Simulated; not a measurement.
All numbers below come from DFT PBE, scalar-relativistic, plane waves, PAW. All cells share a 420 eV cutoff and Γ-centred k meshes spaced about 0.3 Å⁻¹ or finer (0.25 for metals, 2π included). No spin polarisation.

Temperature and zero-point effects are left out.

Two relaxed structures of LaAl₃N₂:

A.

```
CELL_PARAMETERS angstrom
2.45663 1.41833 4.42789
-2.45663 1.41833 4.42789
0.00000 -2.83667 4.42789
ATOMIC_POSITIONS crystal
La 0.00000 0.00000 0.00000
Al 0.50000 0.50000 0.50000
Al 0.77270 0.77270 0.77270
Al 0.22729 0.22729 0.22729
N 0.63581 0.63581 0.63581
N 0.36419 0.36419 0.36419
```

B.

```
CELL_PARAMETERS angstrom
-1.65184 2.41019 5.97148
1.65184 -2.41019 5.97148
1.65184 2.41019 -5.97148
ATOMIC_POSITIONS crystal
La 0.00000 0.50000 0.50000
Al 0.71540 0.71540 0.00000
Al 0.28460 0.28460 0.00000
Al 0.50000 0.00000 0.50000
N 0.20721 0.70721 0.50000
N 0.79279 0.29279 0.50000
```

Task: Which form is favoured at zero pressure, and by what margin per atom?

Result: A is lower, by 45 meV/atom. A has space group R-3m (No. 166), 15.4 Å³/atom and no gap on its mesh; B has space group Immm (No. 71), 15.8 Å³/atom and no gap. Counting N atoms around Al and La (those within 1.25 times the shortest such distance or 1.15 times the sum of covalent radii, 1.27 where that leaves under three; a plus sign parts nearer from farther groups; the shortest distance is added where it exceeds 1.18 times the sum of covalent radii; a slash parts the counts of unlike sites), A has La 6, Al 1/2 and B has La 2, Al 2+2/2+8 from 3.5 Å. In A, around La lie 6 N at 2.87 Å, 8 Al at 3.02–3.17 Å and 6 Al at 3.60 Å; Al on a site of symmetry -3m has 2 N at 1.80 Å, 6 Al at 2.95 Å and 6 La at 3.60 Å; N is surrounded by 2 Al at 1.80–1.82 Å and 3 La at 2.87 Å; 1 more site not described. In B, La has 2 N at 2.47 Å, 4 Al at 2.92 Å, 2 La at 3.30 Å and 4 Al at 3.53 Å; Al on a site of symmetry mm2 is surrounded by 2 N at 1.89 Å, 2 N at 2.41 Å, 6 Al at 3.04–3.06 Å, 2 Al at 3.30 Å and 2 La at 3.53 Å; N has 2 Al at 1.89 Å, 2 Al at 2.41 Å, 1 La at 2.47 Å, 4 N at 3.10 Å, 2 N at 3.30 Å and 1 Al at 3.50 Å; 1 more site not described. Both come from trial cells of a structure search, whose lowest cell (I4mm, 16.0 Å³/atom) lies 49 meV/atom below the lower of the two.

Cells relaxed within their symmetry can be saddle points. Some structure types and database cells were kept out of the candidates from the start, so a known form may be missing.

Time and hardware: 3 of the runs behind this (PBE cell relaxation; inputs of 6 atoms) took 2.7 to 5.2 min of wall time each, on one thread of Arm Neoverse V2. Launch command: `dft run input.yaml --threads 1 --pin off --max-ram 2560MiB --backend cpu --events-out ev --progress --plain --runs-dir out`. The hosts were shared, so the times are rough. The program was a development build.
